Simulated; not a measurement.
## Ta started on a Zn site in zincblende ZnS, 64 atoms, charge +3

All numbers below come from an electronic-structure code, DFT, PBEsol, PAW, plane waves.

Command:

```sh
dft run in.yaml --threads 8 --pin off --max-ram 118750MiB --runs-dir r --events-out ev --progress --plain --backend cuda --devices 0,
```

The input less its lattice and atoms:

```yaml
crystal:
  symmetry: { detect: false }
kpoints:
  mp_grid: { grid: [1, 1, 1], shift: [0.25, 0.25, 0.25] }
hamiltonian:
  xc: pbesol
total_charge: 3
scf:
  occupations: { method: fermi_dirac, width: 0.01 }
relax:
  f_tol: 0.03
  max_steps: 80
  escape_saddle: false
  adjacent_minimum: "off"
output:
  forces: true
  eigenvalues: true
  populations: true
  charged_corrections: { epsilon: 8.3 }
```

Start:

```
Zn Ta S
1.0
    10.71254    0.00000    0.00000
     0.00000   10.71254    0.00000
     0.00000    0.00000   10.71254
Zn Ta S
31 1 32
Direct
  0.00253 0.00101 0.00105
  0.00145 0.99979 0.49937
  0.00162 0.50005 0.00249
  0.00080 0.49967 0.50056
  0.50023 0.99870 0.00134
  0.49778 0.00087 0.50190
  0.49817 0.50379 0.99923
  0.25156 0.25098 0.00012
  0.24841 0.25116 0.50180
  0.25036 0.74874 0.99966
  0.25048 0.74853 0.49904
  0.74928 0.24722 0.00158
  0.74756 0.25192 0.50245
  0.74827 0.75058 0.99966
  0.75058 0.75072 0.50316
  0.24781 0.99742 0.24980
  0.25027 0.99978 0.74909
  0.25007 0.49904 0.25033
  0.24719 0.50046 0.74777
  0.75026 0.99838 0.24802
  0.75246 0.00066 0.74687
  0.74894 0.49624 0.24689
  0.75032 0.49850 0.75026
  0.00079 0.25074 0.25136
  0.99839 0.25018 0.74994
  0.00075 0.74918 0.24965
  0.00379 0.74998 0.74954
  0.49752 0.24885 0.24889
  0.50128 0.25045 0.74971
  0.49988 0.74967 0.25159
  0.50015 0.74620 0.74955
  0.49882 0.50169 0.49994
  0.12446 0.12647 0.12527
  0.12283 0.12372 0.62693
  0.12792 0.62554 0.12858
  0.12519 0.62636 0.62656
  0.62460 0.12960 0.12930
  0.62451 0.12419 0.62623
  0.62433 0.62503 0.12429
  0.62641 0.62489 0.62662
  0.37410 0.37563 0.12404
  0.37728 0.37320 0.62428
  0.37623 0.87729 0.12485
  0.37607 0.87603 0.62297
  0.87194 0.37605 0.12630
  0.87434 0.37361 0.62326
  0.87856 0.87608 0.12404
  0.87374 0.87650 0.62474
  0.37730 0.12624 0.37890
  0.37609 0.12397 0.87709
  0.37583 0.62499 0.37192
  0.37536 0.62690 0.87415
  0.87494 0.12796 0.37504
  0.87493 0.12457 0.87447
  0.87545 0.62536 0.37591
  0.87764 0.62077 0.87653
  0.12714 0.37527 0.37538
  0.12883 0.37304 0.87348
  0.12375 0.87593 0.37765
  0.12721 0.87777 0.87262
  0.62694 0.37542 0.37901
  0.62458 0.37198 0.87609
  0.62555 0.87068 0.37643
  0.62485 0.87602 0.87520
```

Steps:

```
 step  energy less the first (eV)  largest force component (eV/Å)
start                       0.000                           1.047
    1                      -0.780                           0.642
    2                      -1.259                           0.103
    3                      -1.274                           0.035
    4                      -1.275                           0.031
    5                      -1.276                           0.011
```

A structure on the way, about -0.78 eV from the start:

```xyz
64
Lattice="10.7125 0.0000 0.0000 0.0000 10.7125 0.0000 0.0000 0.0000 10.7125" Properties=species:S:1:pos:R:3 pbc="T T T"
Zn    0.0159    0.0074    0.0166
Zn    0.0208   10.7105    5.3557
Zn    0.0008    5.3725    0.0091
Zn   10.7100    5.3559    5.3533
Zn    5.3506   10.6945   10.7116
Zn    5.3348    0.0124    5.3701
Zn    5.3491    5.3841    0.0032
Zn    2.6877    2.6786    0.0039
Zn    2.6410    2.6551    5.3397
Zn    2.6801    8.0295   10.7069
Zn    2.6536    8.0653    5.3809
Zn    8.0348    2.6565    0.0058
Zn    8.0533    2.6651    5.3991
Zn    8.0253    8.0483    0.0072
Zn    8.0656    8.0737    5.3502
Zn    2.6523   10.6976    2.6631
Zn    2.6719   10.6993    8.0430
Zn    2.6458    5.3252    2.6501
Zn    2.6174    5.3854    8.0622
Zn    8.0499   10.6963    2.6615
Zn    8.0691    0.0144    8.0211
Zn    8.0702    5.3533    2.6195
Zn    8.0722    5.3266    8.0692
Zn    0.0068    2.6640    2.6911
Zn   10.6968    2.6707    8.0490
Zn   10.7019    8.0320    2.6713
Zn    0.0413    8.0427    8.0386
Zn    5.3150    2.6227    2.6299
Zn    5.4017    2.6525    8.0690
Zn    5.3883    8.0699    2.6699
Zn    5.3376    8.0364    8.0671
Ta    5.3486    5.3544    5.3500
S     1.3350    1.3512    1.3386
S     1.3338    1.3352    6.7180
S     1.3530    6.7096    1.3585
S     1.3368    6.6975    6.6955
S     6.7042    1.3509    1.3562
S     6.6956    1.3291    6.6981
S     6.6904    6.6945    1.3400
S     6.6934    6.6842    6.6972
S     4.0169    4.0220    1.3337
S     4.0352    4.0050    6.7014
S     4.0200    9.3836    1.3431
S     4.0333    9.3809    6.6884
S     9.3707    4.0116    1.3421
S     9.3789    4.0143    6.6889
S     9.3934    9.3789    1.3314
S     9.3700    9.3783    6.7045
S     4.0273    1.3395    4.0346
S     4.0187    1.3326    9.3794
S     4.0230    6.7034    3.9986
S     4.0246    6.6976    9.3736
S     9.3719    1.3474    4.0224
S     9.3754    1.3371    9.3842
S     9.3705    6.6934    4.0255
S     9.3869    6.6961    9.3767
S     1.3459    4.0203    4.0228
S     1.3541    3.9996    9.3746
S     1.3304    9.3768    4.0213
S     1.3490    9.3869    9.3748
S     6.7164    4.0256    4.0472
S     6.6937    4.0137    9.3845
S     6.6977    9.3644    4.0322
S     6.7110    9.3803    9.3715
```

End:

```xyz
64
Lattice="10.7125 0.0000 0.0000 0.0000 10.7125 0.0000 0.0000 0.0000 10.7125" Properties=species:S:1:pos:R:3 pbc="T T T"
Zn    0.0045    0.0016    0.0050
Zn    0.0027    0.0008    5.3584
Zn    0.0034    5.3542    0.0041
Zn    0.0072    5.3561    5.3613
Zn    5.3580   10.7120    0.0039
Zn    5.3611    0.0034    5.3602
Zn    5.3602    5.3564    0.0077
Zn    2.6688    2.6658    0.0063
Zn    2.5931    2.5898    5.2764
Zn    2.6688    8.0499    0.0057
Zn    2.5877    8.1323    5.4540
Zn    8.0520    2.6665    0.0053
Zn    8.1326    2.5874    5.4518
Zn    8.0523    8.0502    0.0061
Zn    8.1327    8.1295    5.2683
Zn    2.6684    0.0032    2.6699
Zn    2.6688    0.0016    8.0523
Zn    2.5915    5.2713    2.5925
Zn    2.5876    5.4508    8.1361
Zn    8.0527    0.0013    2.6691
Zn    8.0520    0.0033    8.0536
Zn    8.1348    5.4505    2.5893
Zn    8.1323    5.2646    8.1331
Zn    0.0053    2.6651    2.6695
Zn    0.0045    2.6649    8.0524
Zn    0.0049    8.0486    2.6696
Zn    0.0052    8.0499    8.0537
Zn    5.2746    2.5870    2.5913
Zn    5.4522    2.5844    8.1351
Zn    5.4522    8.1304    2.5893
Zn    5.2675    8.1276    8.1316
Ta    5.3364    5.3318    5.3362
S     1.3395    1.3365    1.3401
S     1.3388    1.3353    6.7062
S     1.3388    6.7026    1.3391
S     1.3246    6.6928    6.6964
S     6.7062    1.3349    1.3385
S     6.6954    1.3224    6.6957
S     6.6956    6.6923    1.3254
S     6.6563    6.6534    6.6564
S     4.0210    4.0174    1.3268
S     4.0285    4.0260    6.7031
S     4.0093    9.3738    1.3408
S     4.0241    9.3904    6.6962
S     9.3766    4.0066    1.3400
S     9.3932    4.0205    6.6964
S     9.3776    9.3737    1.3412
S     9.3752    9.3729    6.7099
S     4.0211    1.3232    4.0219
S     4.0095    1.3355    9.3777
S     4.0295    6.6987    4.0304
S     4.0237    6.6928    9.3948
S     9.3760    1.3360    4.0103
S     9.3772    1.3377    9.3781
S     9.3938    6.6924    4.0250
S     9.3753    6.7058    9.3764
S     1.3259    4.0171    4.0214
S     1.3390    4.0062    9.3769
S     1.3389    9.3736    4.0103
S     1.3408    9.3741    9.3777
S     6.7027    4.0252    4.0282
S     6.6954    4.0205    9.3937
S     6.6959    9.3900    4.0239
S     6.7085    9.3718    9.3751
```

Self-consistency was reached.

Time: 9.2 s of wall time on one NVIDIA GB300 with 8 processor threads, on a host shared with other runs; peak host memory 2.1 GiB.

(1) How much energy did the relaxation gain, and which atom moved most?

The one k point has no symmetry partners, which can distort the end along one axis.

Answers

(1) 1.28 eV in 5 steps, from a start with small random displacements; atom 31 (Zn) moved 0.19 Å, the median atom 0.04 Å (drift of the whole cell removed).
